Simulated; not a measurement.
CrTe2:

```
Cr Te
1.0
     1.99821    1.15367    6.04134
    -1.99821    1.15367    6.04134
     0.00000   -2.30733    6.04134
Cr Te
1 2
Direct
  0.00000 0.00000 0.00000
  0.25200 0.25200 0.25200
  0.74800 0.74800 0.74800
```

The cell was built by a generator and needn't be a form met in nature.

Base run:

| Quantity | Value |
| --- | --- |
| Program | unnamed code |
| Functional | PBE |
| Potentials or basis | built-in PAW |
| Cutoff | 420 eV (not typed: the program's choice for these potentials) |
| k mesh | 6 × 6 × 6 |
| Occupations | gaussian, width 0.05 eV |
| Spin | collinear spin, ferromagnetic start |
| Starting moments | [3.0, 0.0, 0.0] μB |
| Hubbard terms | Cr d U = 7 eV |

Its results: band gap on the k mesh none (metal or under the smearing width); pressure 5.3 GPa; net moment 3.02 μB per cell; site moments Cr +3.84; Te -0.35 μB; largest force 0.705 eV/Å.

Q: The run is repeated on the same cell with these changes: functional from PBE to PBEsol; hubbard terms from Cr d U = 7 eV to Cr d U = 8 eV. What comes out?

A: Band gap on the k mesh none (metal or under the smearing width); pressure 3.3 GPa; net moment 3.15 μB per cell; site moments Cr +3.91; Te -0.34 μB; largest force 0.673 eV/Å.

Several settings changed at once, so the effect can't be laid on one alone.

Caveats: the magnetic or orbital state may not be the lowest; a cell with one magnetic atom can't hold antiferromagnetic order, which such compounds often take; the U is typed as a test and isn't derived for this compound; the PAW data sets come from PBE, with cores solved anew for the run's functional, which leaves a small shift of forces and pressure (some runs).

Wall-clock times with 3 atoms in the input: PBE+U single point, 7.4 s; PBEsol+U single point, 9.4 s. They ran on 2 threads of Arm Neoverse V2. Launch command: `dft run input.yaml --threads 2 --pin off --max-ram 5632MiB --backend cpu --events-out ev --progress --plain --runs-dir out`. Each time covers all that its run computed. The hosts were shared with other jobs. The program was a development build.
